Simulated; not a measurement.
This run works on a generated trial structure, not on a known crystal.

Input and command of a plane-wave DFT calculation:

```yaml
crystal:
  lattice:
    - [4.96991325, 0.0, 0.0]
    - [0.0, 4.96991325, 0.0]
    - [0.0, 0.0, 5.88427201]
  atoms:
    - { symbol: La, position: [0.0, 0.0, 0.5] }
    - { symbol: La, position: [0.0, 0.0, 0.0] }
    - { symbol: Pd, position: [0.31826029, 0.31826029, 0.5] }
    - { symbol: Pd, position: [0.68173971, 0.68173971, 0.5] }
    - { symbol: Pd, position: [0.68173971, 0.31826029, 0.5] }
    - { symbol: Pd, position: [0.31826029, 0.68173971, 0.5] }
    - { symbol: Pd, position: [0.0, 0.5, 0.5] }
    - { symbol: Pd, position: [0.5, 0.0, 0.5] }
basis:
  ecutwfc: 420
kpoints:
  mp_grid: { grid: [3, 3, 3] }
hamiltonian:
  xc: pbe
scf:
  occupations: { method: gaussian, width: 0.2 }
  lower_state_search: "off"
output:
  forces: true
  stress: true
  eigenvalues: true
relax:
  adjacent_minimum: "off"
  f_tol: 0.08
  max_steps: 16
  cell: { stress_tol: 0.8 }
```

```bash
dft run input.yaml --threads 1 --pin off --max-ram 2560MiB --backend cpu --events-out ev --progress --plain --runs-dir out
```

Processor: Intel(R) Xeon(R) Processor @ 2.70GHz, 1 thread, on a host shared with other jobs.

Task: Estimate time, memory and problem size.

Result: About 3.1 min, peak memory 0.58 GiB. It solves 78 bands at 6 k points (after reduction by symmetry) with about 5841 plane waves (on the last cell), in 153 SCF iterations over 16 ionic steps.
